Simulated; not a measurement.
The cell is a free-standing Janus 1T monolayer of BaFBr; cell and atoms were relaxed with r2SCAN. The sheet's in-plane cell has a = 4.418 Å, b = 4.418 Å (γ = 120.0°), and its outermost atoms lie 2.68 Å apart along the normal. Around Ba lie 3 F at 2.68 Å and 3 Br at 3.16 Å; around F lie 3 Ba at 2.68 Å; around Br lie 3 Ba at 3.16 Å.

```cif
data_structure
_symmetry_space_group_name_H-M 'P 1'
_symmetry_Int_Tables_number 1
_cell_length_a 4.4184
_cell_length_b 4.4184
_cell_length_c 30.7217
_cell_angle_alpha 90.000
_cell_angle_beta 90.000
_cell_angle_gamma 120.000
_cell_volume 519.42
loop_
_atom_site_label
_atom_site_type_symbol
_atom_site_fract_x
_atom_site_fract_y
_atom_site_fract_z
_atom_site_occupancy
Ba1 Ba 0.00000 0.00000 0.30422 1
F1 F 0.33333 0.66667 0.33095 1
Br1 Br 0.66667 0.33333 0.24368 1
```
Two periodic directions, a and b.

3 runs of the program on this cell differ in the functional (and in the settings that go with it). Levels are in eV from each run's valence top; v1 is the last filled band, c1 the first empty one.

Run A, mean stress 0.0 N/m (compression positive):
```
point     v5     v3     v1    c1    c2    c3
    Γ  -3.54  -0.57   0.00  5.65  6.51  7.40
    M  -3.20  -0.73  -0.18  6.99  7.55  8.38
    K  -3.14  -0.67  -0.31  7.12  7.90  8.90
```

Run B, mean stress 0.0 N/m (compression positive):
```
point     v5     v3     v1    c1    c2    c3
    Γ  -2.94  -0.53   0.00  4.67  5.61  6.32
    M  -2.63  -0.67  -0.17  5.52  6.36  7.32
    K  -2.55  -0.63  -0.29  5.65  6.64  7.43
```

Run C, mean stress 0.0 N/m (compression positive):
```
point     v5     v3     v1    c1    c2    c3
    Γ  -3.50  -0.55   0.00  5.00  6.07  6.87
    M  -3.17  -0.72  -0.17  6.24  6.83  7.73
    K  -3.10  -0.66  -0.30  6.38  7.16  8.17
```

Task: Match the runs to r2SCAN, HSE06, PBE0.

Result: A is PBE0, B is r2SCAN, C is HSE06. In order of the gap: r2SCAN 4.67, HSE06 5.00, PBE0 5.65 eV.

Note: simulated data, non-magnetic, for a generated structure that need not be the stable one.

The runs are scalar-relativistic, without spin-orbit coupling.

The program warns that its thresholds are loose for a hybrid's stress.

The meshes of the hybrids are coarse, so their gaps aren't converged to the digits shown.

Wall times with 3 atoms in the input: PBE band structure, 1.8 s; r2SCAN single point, 3.2 s; PBE relaxation, 7.2 s; r2SCAN relaxation, 13 s; PBE0 single point, 61 s; HSE06 single point, 62 s. They ran on 4 threads of AMD EPYC 9R45 (Zen 5). Launch command: `dft run input.yaml --threads 4 --pin off --max-ram 5529MiB --backend cpu --events-out ev --progress --plain --runs-dir out`. The times give a sense of scale, and aren't a controlled comparison. The hosts were shared, and the program was a development build.
